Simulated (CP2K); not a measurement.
## NbW in CP2K: the effect of pseudo set

NbW:

```
Nb W
1.0
     3.78059    0.00000    0.00000
     1.89030    3.27409    0.00000
     1.89030    1.09136    3.08684
Nb W
1 1
Direct
  0.00000 0.00000 0.00000
  0.50000 0.50000 0.50000
```

The cell was built by a generator and needn't be a form met in nature.

Alike in all runs:

```yaml
Program: CP2K 2026.2
Task: single point
Functional: PBE
Density_cutoff: 6123 eV
k_mesh: 9 × 9 × 9
Occupations: fermi-dirac, width 0.05 eV
Spin: no spin polarisation
```

Problem. One run gave: pressure -8.5 GPa. Which pseudo set did it use?
A. BLYP
B. SCAN
C. PBE0
D. PADE
E. PBE

Solution. D.

```csv
pseudo set,pressure (GPa)
PBE,1.0
PADE,-8.5
BLYP,1.9
SCAN,-0.7
PBE0,1.6
```

Caveats: the basis of atomic orbitals isn't converged, which shifts pressures, moduli and gaps; the potentials were made for another functional, which shifts forces and pressure (some runs).

Run times: 5 timed runs behind this (PBE single point; inputs of 2 atoms) took 1.8 min of wall time each, on one thread of Arm Neoverse V1. Launch command: `OMP_NUM_THREADS=1 cp2k.psmp -i nbw_scf.inp -o nbw_scf.out`. The hosts were shared with other jobs, which can slow a run.
